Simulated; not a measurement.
# AlN: sound and stiffness along [100], [110] and [111]

Computed with an electronic-structure code, DFT PBE0, scalar-relativistic, plane waves, PAW. Cutoff 420 eV, 6×6×6 k-points (Γ-centred), fixed occupations. No spin polarisation.

The cell is fixed (symmetry leaves no force on the atoms) and stands under 0.0 GPa:
```
Al N
1.0
     0.00000    2.18240    2.18240
     2.18240    0.00000    2.18240
     2.18240    2.18240    0.00000
Al N
1 1
Direct
  0.00000 0.00000 0.00000
  0.25000 0.25000 0.25000
```

The cell is the ideal cubic zincblende prototype; this isn't the usual structure of the compound.

With ions relaxed, on the cubic axes: C11 = 309.8, C12 = 165.5, C44 = 195.8 GPa. The density is 3.274 g/cm³.

Question: Is the crystal stable against strain, and how anisotropic is it?

Answer: Born's conditions hold: C11 + 2C12 = 640.8, C11 − C12 = 144.3 and C44 = 195.8 GPa are all positive. B = (C11 + 2C12)/3 = 213.6 GPa. The two shear moduli are C44 and C′ = (C11 − C12)/2 = 72.1 GPa, so Zener's ratio is A = C44/C′ = 2.71: the tetragonal shear C′ is the soft one, as in many fcc and bcc metals and zincblende crystals. The Cauchy pressure C12 − C44 is -30.3 GPa; it would vanish for pair forces between atoms on inversion centres at zero pressure, and a negative value is usual with directional bonding, though many-body forces give one in some ionic oxides too.

Question: Give the sound speeds along the three symmetry directions.

Answer: The Christoffel equation gives ρv² for each branch:
```
direction branch                    ρv²    GPa v (m/s)
    [100]              L                    C11  309.8     9727
    [100]         T (×2) C44  195.8     7734
    [110]              L   (C11 + C12 + 2C44)/2  433.4    11506
    [110]   T, u ∥ [001]                    C44  195.8     7734
    [110]  T, u ∥ [1-10]          (C11 − C12)/2   72.1     4694
    [111]              L  (C11 + 2C12 + 4C44)/3  474.7    12041
    [111]         T (×2) (C11 − C12 + C44)/3  113.4     5884
```

In a piezoelectric crystal some branches stiffen further, which is left out.

Question: How does Young's modulus depend on direction?

Answer: Inverting gives S11 = 5.142, S12 = -1.790, S44 = 5.107 TPa⁻¹. Along a unit vector (l, m, n), 1/E = S11 − 2(S11 − S12 − S44/2)(l²m² + m²n² + n²l²), where the last bracket is 0, 1/4 and 1/3 for [100], [110] and [111]: E = 194, 339 and 450 GPa. With A > 1 the body diagonal is stiffest. For a film on (001), the biaxial modulus is C11 + C12 − 2C12²/C11 = 298 GPa and the normal strain is −2C12/C11 = -1.07 times the in-plane one.

Cost: 2 runs of about 8.5 core-minutes in all, on Arm Neoverse V2 (shared hosts).

Zincblende AlN resists compression strongly but is markedly softer in tetragonal shear, and Young's modulus rises from 194 GPa along [100] to 450 GPa along [111]. The reason lies in the tetrahedral network: the Al–N bonds point along the body diagonals, so a pull along [111] directly stretches one set of them, while a pull along a cube axis is taken up largely by opening and closing bond angles. The shear C′ is almost pure angle bending, which explains the slow [110] wave polarised along [1-10]. A Zener ratio of 2.71 is more than a nearest-neighbour model with only bond stretching and angle bending forces can give. This suggests that longer-range forces matter, probably the Coulomb interactions that come with the large electronegativity difference between Al and N. The positive Born combinations establish stability against small homogeneous strains only; they neither exclude soft phonons at finite wavevector nor rank this polymorph against wurtzite.
